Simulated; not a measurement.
# GeP3: the cost of one run

Computed with an electronic-structure code (DFT PBE, scalar-relativistic, plane waves, PAW, unless a step's input says otherwise).

1 further run of the same task is left out (it didn't finish).

## Step 1: Starting point

Symmetry: P-6m2, No. 187, hexagonal system. The conventional cell has a = 3.135 Å, b = 3.135 Å, c = 8.261 Å, α = 90.00°, β = 90.00°, γ = 120.00°. Ge (site symmetry -6m2) has 2 P at 2.57 Å as nearest neighbours. Around P (site symmetry -6m2) lie 6 P at 2.39 Å. P (site symmetry 3m) has 3 P at 2.39 Å and 1 Ge at 2.57 Å as nearest neighbours.

Structure file:

```cif
data_structure
_symmetry_space_group_name_H-M 'P 1'
_symmetry_Int_Tables_number 1
_cell_length_a 3.1352
_cell_length_b 3.1352
_cell_length_c 8.2607
_cell_angle_alpha 90.000
_cell_angle_beta 90.000
_cell_angle_gamma 120.000
_cell_volume 70.32
loop_
_atom_site_label
_atom_site_type_symbol
_atom_site_fract_x
_atom_site_fract_y
_atom_site_fract_z
_atom_site_occupancy
Ge1 Ge 0.33333 0.66667 0.00000 1
P1 P 0.66667 0.33333 0.50000 1
P2 P 0.33333 0.66667 0.31134 1
P3 P 0.33333 0.66667 0.68866 1
```

The cell was relaxed beforehand at this level, from a generated guess; it is a trial structure. At a tolerance of 0.05 Å it has space group P-6m2 (No. 187); it has 17.58 Å³/atom, an uncorrected energy of +0.48 eV/atom over the elements.

## Step 2: Electronic structure at the relaxed geometry

Input file input.yaml:

```yaml
crystal:
  lattice:
    - [3.1351847456, 0.0, 0.0]
    - [-1.5675923728, 2.7151496352, 0.0]
    - [0.0, 0.0, 8.2607440787]
  atoms:
    - { symbol: Ge, position: [0.3333333333, 0.6666666667, 0.0] }
    - { symbol: P, position: [0.6666666667, 0.3333333333, 0.5] }
    - { symbol: P, position: [0.3333333333, 0.6666666667, 0.3113394935] }
    - { symbol: P, position: [0.3333333333, 0.6666666667, 0.6886605065] }
basis:
  ecutwfc: 420
kpoints:
  mp_grid: { grid: [18, 18, 6] }
  band_path:
    path:
      - [[0.0, 0.0, 0.0], [0.5, 0.0, 0.0], [0.33333333, 0.33333333, 0.0], [0.0, 0.0, 0.0], [0.0, 0.0, 0.5], [0.5, 0.0, 0.5], [0.33333333, 0.33333333, 0.5], [0.0, 0.0, 0.5]]
      - [[0.5, 0.0, 0.5], [0.5, 0.0, 0.0]]
      - [[0.33333333, 0.33333333, 0.5], [0.33333333, 0.33333333, 0.0]]
    npoints: 14
hamiltonian:
  xc: pbe
scf:
  occupations: { method: gaussian, width: 0.1 }
  n_extra_bands: 10
output:
  forces: true
  stress: true
  eigenvalues: true
  populations: true
  dos: { projected: true, de: 0.02, nscf_kmesh: { grid: [22, 22, 8] } }
  bader: true
  write_density: true
  write_potential: true
  elf: true
  volumetric_format: npy
```

Run with:

```bash
$ dft run input.yaml --threads 1 --pin off --max-ram 2560MiB --backend cpu --events-out ev --progress --plain --runs-dir out
```

What time and memory should one allow on 1 thread of Intel Xeon Platinum 8488C (Sapphire Rapids), shared host?

About 70 s, with a peak of 0.62 GiB.
